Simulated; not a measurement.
**Two states of VO**

```xyz
4
Lattice="4.3142 2.1571 2.1571 2.1571 4.3142 2.1571 2.1571 2.1571 4.3142" Properties=species:S:1:pos:R:3 pbc="T T T"
V     0.0000    0.0000    0.0000
V     4.3142    4.3142    4.3142
O     2.1571    2.1571    2.1571
O     6.4713    6.4713    6.4713
```

Level: PBE, with U_eff = 4.0 eV on V d (all-electron-ortho-atomic projectors); 420 eV; 7×7×7 Γ-centred mesh; fermi-dirac occupations (width 0.1 eV); the program, fixed geometry.

State A: V1 up, V2 down (collinear spin). State B: V1 up, V2 up (collinear spin).

Question: Compare the two self-consistent states.

Answer: State A is lower by 109.4 meV an atom at zero smearing.

```json
{"state": "A", "free energy (meV/atom)": "0.0", "largest moment in a small sphere (μB)": "2.25", "net moment (μB/cell)": "0.00", "gap on mesh (eV)": "2.63", "pressure (GPa)": "14.7", "largest force (eV/Å)": "0.00"}
{"state": "B", "free energy (meV/atom)": "109.4", "largest moment in a small sphere (μB)": "2.29", "net moment (μB/cell)": "6.00", "gap on mesh (eV)": "1.79", "pressure (GPa)": "20.1", "largest force (eV/Å)": "0.00"}
```

Origin: a known structure type with other elements, at an estimated volume, so it need not be a known compound. Caveats: atoms or cell far from equilibrium; an odd or shifted mesh can miss the band edges, so this level's true gap may be smaller.

Of two timed runs behind this (inputs of 4 atoms), the shorter took 29 s of wall time and the longer 30 s, on one thread (processor not recorded). The program was a development build.
